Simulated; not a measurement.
Property card for MnAl₅

Theory: DFT PBE, scalar-relativistic, plane waves, PAW.

Settings: cutoff 420 eV, Γ-centred mesh 8×8×6 on the computed 12-atom cell, Gaussian smearing of 0.10 eV; no spin polarisation.

The structure is relaxed at this level of theory with its symmetry kept, and needn't be the ground state of this composition.

```
CELL_PARAMETERS angstrom
4.93681 0.00000 0.00241
0.00000 4.50836 0.00000
-0.87557 0.00000 8.36291
ATOMIC_POSITIONS crystal
Mn 0.00000 0.34399 0.25000
Mn 0.00000 0.65601 0.75000
Al 0.75996 0.16501 0.65857
Al 0.75996 0.83499 0.15857
Al 0.50000 0.30494 0.25000
Al 0.50000 0.69506 0.75000
Al 0.22914 0.33860 0.53064
Al 0.22914 0.66140 0.03064
Al 0.24004 0.83499 0.34143
Al 0.24004 0.16501 0.84143
Al 0.77086 0.66140 0.46936
Al 0.77086 0.33860 0.96936
```

(1) Formation energy from the elements' standard states (uncorrected)?

(2) Kohn–Sham band gap?

(3) Density of states at the Fermi level?

(4) Orbital (Löwdin) character within 0.5 eV of the Fermi level?

Spin polarisation was left out, and a magnetic state may lie lower.

## Answers

(1) -0.088 eV/atom.

(2) none (metal).

(3) 0.6 states/eV per cell.

(4) Mn 3d 53 %, Al 3p 34 %, Al 3s 9 %.

The cell was found from a structure generator's guess, not taken from experiment. Löwdin shares on free-atom orbitals overweight diffuse shells.

Wall times with 12 atoms in the input, where recorded: PBE single point, 3.6 min; PBE cell relaxation, 4.1 min. They ran on one thread of Intel Xeon at 2.7 GHz. Launch command: `dft run input.yaml --threads 1 --pin off --max-ram 2560MiB --backend cpu --events-out ev --progress --plain --runs-dir out`. Each time covers all that its run computed. The hosts were shared with other jobs. The program was a development build.
